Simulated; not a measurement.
The elements of this relaxed trial crystal are hidden behind letters.

```
lattice vectors (Å)
   5.4935   -1.6890    0.0000
   5.4935    1.6890    0.0000
  -1.3003    0.0000    5.7824
fractional positions
X 0.7675 0.7675 0.7489
X 0.2325 0.2325 0.2511
Z 0.0000 0.0000 0.0000
Q 0.8141 0.8141 0.4119
Q 0.1859 0.1859 0.5881
Q 0.6480 0.6480 0.9848
Q 0.3520 0.3520 0.0152
```

All numbers below come from an electronic-structure code, DFT PBE, scalar-relativistic, plane waves, PAW. The final run on the 7-atom cell used 420 eV, a Γ-centred 8×8×6 mesh, 0.02 eV smearing and no spin polarisation.

| Item | Value |
| --- | --- |
| Space group | C2/m (No. 12) |
| Conventional cell | a = 10.987 Å, b = 3.378 Å, c = 5.927 Å, β = 102.7° |
| Volume per atom | 15.33 Å³ |
| Density | 6.95 g/cm³ |
| Energy over the elements | −2.344 eV/atom |
| Gap on the 8×8×6 mesh of the 7-atom cell | 0.75 eV |

Energies are uncorrected and count from the elements' standard states at the same level.

Task: X is a d-block element of period 6, Z is a p-block element of period 3 and Q is a p-block element of period 2. Which elements are they?

Result: X = Hf, Z = Si, Q = O, so the formula is Hf2SiO4. Density times volume gives a mean mass of 6.95 × 15.33/1.6605 = 64.2 u per atom, and this set has 64.2 u. Around Hf lie 4 O at 2.05–2.17 Å, 2 O at 2.36 Å and 1 Si at 2.66 Å; Si is surrounded by 4 O at 2.36 Å and 2 Hf at 2.66 Å; O on its first site is surrounded by 3 Hf at 2.05–2.17 Å; 1 more site not described. Other sets within the hints have nearly the same mass, so mass alone doesn't settle it; this one was computed.

These runs have no spin–orbit coupling, which can matter for Hf. Kohn–Sham gaps at this level usually fall short of measured ones. A structure relaxed within its symmetry needn't be a true minimum. Another cell of the same search, in P-3m1, lies 125 meV/atom lower, so this cell isn't the stable form at this level.

Timing: 4 of the runs behind this (inputs of 7 atoms; 1 unconverged or failed) lasted 2 to 4.8 min of wall time each, on one thread of Intel Xeon at 2.5 GHz (Skylake/Cascade Lake). Launch command: `dft run input.yaml --threads 1 --pin off --max-ram 2560MiB --backend cpu --events-out ev --progress --plain --runs-dir out`. The hosts were shared, and the program was a development build.
